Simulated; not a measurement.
## Structure search for Al₃Sb₂P

Theory: DFT PBE, scalar-relativistic, plane waves, PAW. All cells share a 420 eV cutoff and Γ-centred k meshes spaced at most about 0.3 Å⁻¹ (about 0.25 or finer for metals, 2π included). No spin polarisation.

Formation energies are uncorrected and refer to the elements' standard structures at the same level. The references include black phosphorus.

Temperature and zero-point effects are left out. Larger cells and other orderings weren't all tried, so the list isn't exhaustive. For metals, differences of a few meV/atom aren't resolved. Weakly bound directions are ill-defined at this level, which has no dispersion term (P4mm), and this can change margins and order among such cells. These runs have no spin–orbit coupling, which can matter for Sb. The zero gap of P6/mmm at 26.1 Å³/atom may come from the functional, which often closes small gaps. The reference form of P is held partly by dispersion forces, which this level lacks.

Invented guesses were relaxed alike, and ends that match in structure were merged. ΔE counts from the first row. Coordination counts P or Sb atoms around Al (for each partner element, those within 1.25 times its shortest distance or 1.15 times the sum of covalent radii, where it is the nearest in units of that sum or under 1.3; a plus sign parts groups by distance over the sum of covalent radii; the shortest distance is added where it exceeds 1.18 times the sum of covalent radii; a slash parts the counts of unlike sites). The ends were matched against large subsets of the Crystallography Open Database and the Materials Project, so a missing match doesn't prove that a structure is unreported.

```tsv
#	reached from	type and space group	atoms	Å³/atom	coordination	ΔE (meV/atom)	gap on mesh (eV)	in databases
1	Zr2P3S type (P4mm)	P4mm (No. 99)	6	23.8	Al 2/1+4	0	0.00	no match
2	Y2Ga3Ni type (P3m1)	P3m1 (No. 156)	6	22.1	Al 3/3+3	22	0.00	no match
3	Al3Ni2Pt type (P4/mmm)	P4/mmm (No. 123)	6	20.2	Al 8 from 2.7 Å/8 from 3.1 Å	70	0.00	no match
4	TlAg3Te2 type (Cmmm)	Cmmm (No. 65)	6	22.2	Al 4/4+4	95	0.00	no match
5	random cell	R-3m (No. 166)	6	21.2	Al 2	97	0.00	no match
6	random cell	P6/mmm (No. 191)	6	23.0	Al 6	139	0.00	no match
7	EuB2Rh3 type (P6/mmm)	P6/mmm (No. 191)	6	26.1	Al 4	638	0.00	no match
```

The lowest: Space group P4mm (No. 99), tetragonal, a = 4.078 Å, c = 8.599 Å. Al on a site of symmetry 2mm is surrounded by 2 P at 2.48 Å, 2 Al at 2.66 Å and 4 Al at 2.88 Å; Al on a site of symmetry 4mm is surrounded by 4 Al at 2.66 Å, 1 Sb at 2.67 Å and 4 Sb at 3.19 Å; Sb on its first site has 4 Sb at 3.17 Å and 4 Al at 3.19 Å; around Sb on its second site lie 1 Al at 2.67 Å and 4 Sb at 3.17 Å; around P lie 4 Al at 2.48 Å. Its energy over the elements is +0.08 eV/atom. It can't be a ground state, since the elements alone are lower. An observed structure of this formula, if there is one, may be missing.

```
Al Sb P
1.0
     4.07830    0.00000    0.00000
     0.00000    4.07830    0.00000
     0.00000    0.00000    8.59863
Al Sb P
3 2 1
Direct
  0.50000 0.00000 0.01602
  0.00000 0.50000 0.01602
  0.00000 0.00000 0.21556
  0.50000 0.50000 0.37330
  0.00000 0.00000 0.52633
  0.50000 0.50000 0.85277
```

The second: Space group P3m1 (No. 156), trigonal, a = 3.726 Å, c = 11.012 Å. Al on its first site has 3 P at 2.38 Å and 3 Sb at 3.08 Å; Al on its second site has 3 Al at 2.81 Å and 3 Sb at 2.83 Å; around Sb on its first site lie 3 Al at 2.86 Å and 3 P at 3.11 Å; around P lie 3 Al at 2.38 Å and 3 Sb at 3.11 Å; 2 more sites not described. Counting P or Sb atoms around Al, the first has Al 2/1+4 and the second has Al 3/3+3. Cells relaxed within their symmetry can be saddle points.

```cif
data_structure
_symmetry_space_group_name_H-M 'P3m1'
_symmetry_Int_Tables_number 156
_cell_length_a 3.7263
_cell_length_b 3.7263
_cell_length_c 11.0124
_cell_angle_alpha 90.000
_cell_angle_beta 90.000
_cell_angle_gamma 120.000
_cell_volume 132.43
loop_
_atom_site_label
_atom_site_type_symbol
_atom_site_symmetry_multiplicity
_atom_site_Wyckoff_symbol
_atom_site_fract_x
_atom_site_fract_y
_atom_site_fract_z
_atom_site_occupancy
Al1 Al 1 c 0.66667 0.33333 0.04868 1
Al2 Al 1 c 0.66667 0.33333 0.41563 1
Al3 Al 1 a 0.00000 0.00000 0.57953 1
Sb1 Sb 1 b 0.33333 0.66667 0.75130 1
Sb2 Sb 1 b 0.33333 0.66667 0.24917 1
P1 P 1 a 0.00000 0.00000 0.95569 1
```

Some types were kept out of the candidates beforehand, so the set may lack a known form.
